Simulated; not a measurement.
A run of the program is set up as follows.

Contents of input.yaml:

```yaml
crystal:
  lattice:
    - [2.98280199, 0.0, 0.0]
    - [-1.491401, 2.5831823, 0.0]
    - [0.0, 0.0, 2.91106696]
  atoms:
    - { symbol: Ru, position: [0.0, 0.0, 0.0], spin: -0.07 }
    - { symbol: "N", position: [0.6666666667, 0.3333333333, 0.5] }
hamiltonian:
  xc: lda
  pseudopotentials: { kind: paw }
  hubbard: { sites: [{ species: Ru, l: d, u_eff: 4.0 }] }
magnetization:
  spin_polarized: true
kpoints:
  mp_grid: { grid: [7, 7, 6] }
scf:
  occupations: { method: gaussian, width: 0.05 }
output:
  forces: true
  stress: true
  eigenvalues: true
```

Potentials or basis: built-in PAW.

The run is started by

```console
$ dft run input.yaml --threads 2 --pin off --max-ram 5632MiB --backend cpu --events-out ev --progress --plain --runs-dir out
```

(1) What does it give for the absolute moment?

(2) What does it give for the site moments?

(3) What does it give for the net moment?

## Answers

(1) 2.10 μB per cell.

(2) Ru -1.72; N -0.04 μB.

(3) -2.09 μB per cell.

Caveat: the magnetic or orbital state may not be the lowest.

Run time: the LDA+U single point behind this (2 atoms in its input) took 20 s on 2 threads of Arm Neoverse V2, with a peak memory of 0.39 GiB. The host was shared, and the program was a development build.
